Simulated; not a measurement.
Molecular dynamics on a 1×1×1 supercell (3 atoms) of WSe2 (CdCl2 type), relaxed with r2SCAN+rVV10. Forces come from PBEsol in a plane-wave code: a Langevin thermostat at fixed volume, 200 K, steps of 2 fs. Classical nuclei, no spin polarisation; a few dozen steps show the first response, not equilibrium. The structure comes from a prototype and may be hypothetical.

```yaml
crystal:
  lattice:
    - [1.6433003578, 0.948759904, 6.4972669668]
    - [-1.6433003578, 0.948759904, 6.4972669668]
    - [0.0, -1.8975198079, 6.4972669668]
  atoms:
    - { symbol: W, position: [0.0, 0.0, 0.0] }
    - { symbol: Se, position: [0.2462563275, 0.2462563275, 0.2462563275] }
    - { symbol: Se, position: [0.7537436725, 0.7537436725, 0.7537436725] }
kpoints:
  mp_grid: { grid: [4, 4, 4] }
hamiltonian:
  xc: pbesol
scf:
  occupations: { method: fermi_dirac, width: 0.02 }
md:
  ensemble: nvt_langevin
  temperature: 200
  timestep: 2.0
  n_steps: 30
  initial_velocities: maxwell_boltzmann
  seed: 9199
```

Command: `dft run input.yaml --threads 4 --pin off --max-ram 3686MiB --backend cpu --events-out ev --progress --plain --runs-dir out`. It took 28 s on 4 threads of Arm Neoverse V1, on a shared host; peak host memory 0.41 GiB.

```
step  t (fs)  T (K)  free energy F from step 0 (meV/atom)  kinetic energy (meV/atom)  largest force (eV/Å)
   0       0    133                                   0.0                       17.2                  0.18
   1       2    138                                   0.0                       17.8                  0.19
   2       4    123                                   0.0                       15.9                  0.20
   3       6    137                                   0.0                       17.7                  0.20
   4       8    132                                   0.0                       17.1                  0.20
   5      10    112                                   0.0                       14.5                  0.19
   6      12    158                                   0.1                       20.5                  0.17
   7      14    128                                   0.2                       16.5                  0.19
   8      16    110                                   0.3                       14.3                  0.20
   9      18    118                                   0.5                       15.2                  0.21
  10      20     95                                   0.6                       12.3                  0.21
  11      22    105                                   0.8                       13.6                  0.21
  12      24     97                                   1.1                       12.5                  0.22
  13      26     77                                   1.5                        9.9                  0.24
  14      28     97                                   1.9                       12.5                  0.27
  15      30    102                                   2.5                       13.2                  0.30
  16      32    105                                   3.0                       13.6                  0.34
  17      34     70                                   3.7                        9.0                  0.37
  18      36     94                                   4.3                       12.2                  0.41
  19      38     91                                   5.0                       11.8                  0.45
  20      40     86                                   5.9                       11.2                  0.49
  21      42     76                                   6.7                        9.9                  0.53
  22      44     86                                   7.5                       11.1                  0.57
  23      46     87                                   8.2                       11.3                  0.61
  24      48     59                                   8.9                        7.6                  0.65
  25      50     65                                   9.5                        8.5                  0.68
  26      52     86                                  10.0                       11.1                  0.70
  27      54    105                                  10.5                       13.5                  0.71
  28      56    117                                  11.0                       15.2                  0.73
  29      58    150                                  11.4                       19.4                  0.74
  30      60    184                                  12.0                       23.7                  0.75
```

The temperature starts at 133 K, is lowest at step 24 (59 K, 48 fs) and ends at 184 K. The atoms start on their lattice sites with kinetic energy alone, so much of it first passes into potential energy. The first value is 2/3 of the setting, since velocities are drawn without the motion of the centre of mass and T is counted over all atoms. By the last step the atoms have moved 0.07 Å in the root mean square, the drift of the whole cell taken out, 0.08 Å at most.

Positions (Å) and forces (eV/Å) at step 30:
```
W    0.013  -0.033  -0.015    -0.057   0.461   0.589
Se   0.015   0.042   4.810    -0.135  -0.183  -0.253
Se  -0.064   0.084  14.735     0.192  -0.278  -0.336
```
